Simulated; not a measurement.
Method: DFT PBE, scalar-relativistic, plane waves, PAW. Settings: cutoff 420 eV, Γ-centred meshes spaced at most about 0.3 Å⁻¹, and about 0.25 Å⁻¹ or finer for metals (2π included), Gaussian smearing. No spin polarisation in the final relaxations.

Temperature and zero-point effects are left out.

Two relaxed structures of ZrGe5:

A. Space group F-43m (No. 216), cubic, a = 7.697 Å. Around Zr lie 16 Ge at 3.19–3.33 Å; around Ge on a site of symmetry 3m lie 6 Ge at 2.71–2.74 Å, 3 Ge at 3.19 Å and 3 Zr at 3.19 Å; Ge on a site of symmetry -43m is surrounded by 12 Ge at 3.19 Å and 4 Zr at 3.33 Å.

B. Space group P-62m (No. 189), hexagonal, a = 5.151 Å, c = 4.917 Å. Zr has 12 Ge at 2.94–2.97 Å; Ge on a site of symmetry m2m has 2 Ge at 2.79 Å, 2 Zr at 2.94 Å and 8 Ge at 3.03–3.07 Å; around Ge on a site of symmetry -6 lie 3 Zr at 2.97 Å and 9 Ge at 2.97–3.03 Å.

Question: Which is lower in energy, and by how much?

Answer: B is lower, by 143 meV/atom. A has space group F-43m (No. 216), 19.0 Å³/atom and no gap on its mesh; B has Zr and Ge ordered on hcp sites, space group P-62m (No. 189), 18.8 Å³/atom and no gap. Counting Ge atoms around Zr (those within 1.25 times the shortest such distance or 1.15 times the sum of covalent radii, 1.27 where that leaves under three), A has Zr 16 and B has Zr 12. Both come from invented guesses.

Cells relaxed within their symmetry can be saddle points.

Timing: of two of the runs behind this (PBE cell relaxation; inputs of 6 atoms), the shorter took 78 s of wall time and the longer 3.4 min, on one thread of Arm Neoverse V1. Launch command: `dft run input.yaml --threads 1 --pin off --max-ram 2560MiB --backend cpu --events-out ev --progress --plain --runs-dir out`. The hosts were shared, and the program was a development build.
